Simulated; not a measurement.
Theory: DFT PBE, scalar-relativistic, plane waves, PAW. Settings: cutoff 420 eV, Γ-centred meshes spaced at most about 0.3 Å⁻¹, and about 0.25 Å⁻¹ or finer for metals (2π included), Gaussian smearing. No spin polarisation.

Each guess is relaxed in cell and atoms at zero pressure, on a coarse mesh first where it starts far from rest and then on a converged one. The steps can't lower the symmetry of the start, but it can rise. Energies are static (0 K, no zero-point motion).

Two unrelaxed guesses for SrB:

Guess 1.

Space group I4_1/amd:1 (No. 141). a = 4.986 Å, b = 4.986 Å, c = 9.971 Å, α = 90.00°, β = 90.00°, γ = 90.00°
```tsv
atom	site	symmetry	x	y	z
Sr	4b	-4m2	0.5000	0.0000	0.2500
B	4a	-4m2	0.0000	0.5000	0.2500
```

Guess 2.

Space group Cmmm (No. 65). a = 3.745 Å, b = 5.244 Å, c = 5.172 Å, α = 90.00°, β = 90.00°, γ = 90.00°
| atom | site | symmetry | x | y | z |
| --- | --- | --- | --- | --- | --- |
| Sr | 2c | mmm | 0.5000 | 0.0000 | 0.5000 |
| B | 2a | mmm | 0.0000 | 0.0000 | 0.0000 |

**Question.** Which guess leads to the lower structure, and by how much?

**Answer.** Guess 2 ends lower, by 0.32 eV/atom. Guess 1: I4_1/amd at 31.0 Å³/atom → I4_1/amd at 21.5 Å³/atom; Guess 2: Cmmm at 25.4 Å³/atom → Pm-3m (caesium chloride type) at 21.5 Å³/atom. Counting B atoms around Sr (those within 1.25 times the shortest such distance or 1.15 times the sum of covalent radii, 1.27 where that leaves under three), the end of guess 1 and the end of guess 2 both have Sr 8. End of guess 1. Conventional cell: a = 4.196 Å, c = 9.777 Å. Sr has 4 B at 2.97 Å, 4 B at 3.22 Å and 4 Sr at 3.22 Å; around B lie 4 Sr at 2.97 Å, 4 B at 3.22 Å and 4 Sr at 3.22 Å. End of guess 2. Conventional cell: a = 3.501 Å. Around Sr lie 8 B at 3.03 Å and 6 Sr at 3.50 Å; around B lie 8 Sr at 3.03 Å and 6 B at 3.50 Å.

Ends held by symmetry can be saddle points. Neither end is the lowest form computed: that has space group Cmcm (No. 63) and lies 0.95 eV/atom below the better end. Even the lowest of the cells shown lies +0.93 eV/atom against the elements. Some candidate types were left out of the draw beforehand, so a known form may be missing.
